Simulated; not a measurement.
A 10-atom cell of CaTi2PbO6 built on the cubic perovskite structure (relaxed group P4/mmm) was relaxed with 3 functionals, cell and atoms free, the symmetry of the start kept (meshes: PBE 6×6×4, r2SCAN 6×6×4, PBEsol 6×6×4). Computed, not measured; no magnetism was allowed, and whether the structure is a known phase isn't checked.

The PBE result:
```
Pb Ti O Ca
1.0
     3.92226    0.00000    0.00000
     0.00000    3.92226    0.00000
     0.00000    0.00000    7.85728
Pb Ti O Ca
1 2 6 1
Direct
  0.00000 0.00000 0.00000
  0.50000 0.50000 0.25558
  0.50000 0.50000 0.74442
  0.00000 0.50000 0.26150
  0.50000 0.00000 0.26150
  0.50000 0.50000 0.00000
  0.00000 0.50000 0.73850
  0.50000 0.00000 0.73850
  0.50000 0.50000 0.50000
  0.00000 0.00000 0.50000
```

Space group P4/mmm (No. 123), tetragonal; a = 3.922 Å, c = 7.857 Å in the conventional setting, 12.09 Å³ an atom. Pb has 12 O at 2.77–2.84 Å; Ti has 6 O at 1.92–2.01 Å; O has 2 Ti at 1.96 Å and 2 Ca at 2.71 Å and 2 Pb at 2.84 Å; O has 2 Ti at 2.01 Å and 4 Pb at 2.77 Å; Ca has 12 O at 2.71–2.77 Å; O has 2 Ti at 1.92 Å and 4 Ca at 2.77 Å.

(1) Order the functionals by the relaxed volume, smallest first.
A. PBEsol
B. PBE
C. r2SCAN

(2) What lattice does r2SCAN give?

(3) What lattice does PBEsol give?

(4) Held at the r2SCAN cell, what mean stress does PBE find, and does its sign point to its own minimum?

Answers

(1) A (11.68 Å³/atom), C (11.81 Å³/atom), B (12.09 Å³/atom).

(2) a = 3.892 Å, c = 7.795 Å; the volume differs by -2.3 % from PBE's. Around Pb lie 12 O at 2.75–2.82 Å; around Ti lie 6 O at 1.91–1.99 Å; around O lie 2 Ti at 1.95 Å and 2 Ca at 2.69 Å and 2 Pb at 2.82 Å (further sites aren't listed).

(3) a = 3.878 Å, c = 7.767 Å; the volume differs by -3.3 % from PBE's. Around Pb lie 12 O at 2.74–2.81 Å; around Ti lie 6 O at 1.90–1.98 Å; around O lie 2 Ti at 1.94 Å and 2 Ca at 2.68 Å and 2 Pb at 2.81 Å (further sites aren't listed).

(4) Yes. PBE +4.35 GPa, and its relaxed volume is +2.4 % from r2SCAN's. Compression counts positive, so a positive stress asks for a larger cell.

Wall-clock times with 10 atoms in the input: PBE band structure, 8.2 s; PBEsol relaxation, 28 s; r2SCAN relaxation, 40 s; PBE relaxation, 56 s. They ran on 4 threads of Arm Neoverse V1. Launch command: `dft run input.yaml --threads 4 --pin off --max-ram 6451MiB --backend cpu --events-out ev --progress --plain --runs-dir out`. The times give a sense of scale, and aren't a controlled comparison. The hosts were shared with other jobs. The program was a development build.
